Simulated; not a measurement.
Two states of TiBr3

```xyz
8
Lattice="6.4824 -0.0946 -0.0374 -3.3232 5.4072 0.1989 -3.3044 2.0334 6.2844" Properties=species:S:1:pos:R:3 pbc="T T T"
Br    1.0427    5.3388    1.8262
Br   -2.1333    3.5782    1.6460
Br    1.1770    1.9252    1.6548
Br   -0.9059    2.0887    4.8283
Br    1.8742    3.9293    4.9426
Ti   -1.0163    5.6602    4.9728
Ti   -3.3173    5.8742    6.3616
Br   -0.1004    3.5854    6.2244
```

Level: PBE; 420 eV; 4×4×3 (shifted by 0.5, 0.5, 0.5 steps) mesh; fermi-dirac occupations (width 0.0261 eV); the program, fixed geometry. The cell carries a charge of -1 e on a uniform background.

State A: Ti6 up, Ti7 up (collinear spin). State B: no moments (no spin polarisation).

Task: Compare the two self-consistent states.

Result: State A is lower by 60.9 meV an atom at zero smearing; in free energy at this smearing B lies +59.9 meV an atom from A.

```csv
state,free energy (meV/atom),largest moment in a small sphere (μB),net moment (μB/cell),gap on mesh (eV),pressure (GPa),largest force (eV/Å)
A,0.0,1.77,3.14,metal,n/a,8.02
B,59.9,0.00,0.00,metal,n/a,8.46
```

Origin: a cell with a point defect, so it need not be a known compound. Caveats: the k mesh is coarse if the cell is a metal; atoms or cell far from equilibrium; charged cell with a uniform background; odd electron count without spin polarisation, so a magnetic state may lie lower.

Timing: of two timed runs behind this (inputs of 8 atoms), the shorter took 31 s of wall time and the longer 3.3 min, on one thread (processor not recorded). The program was a development build.
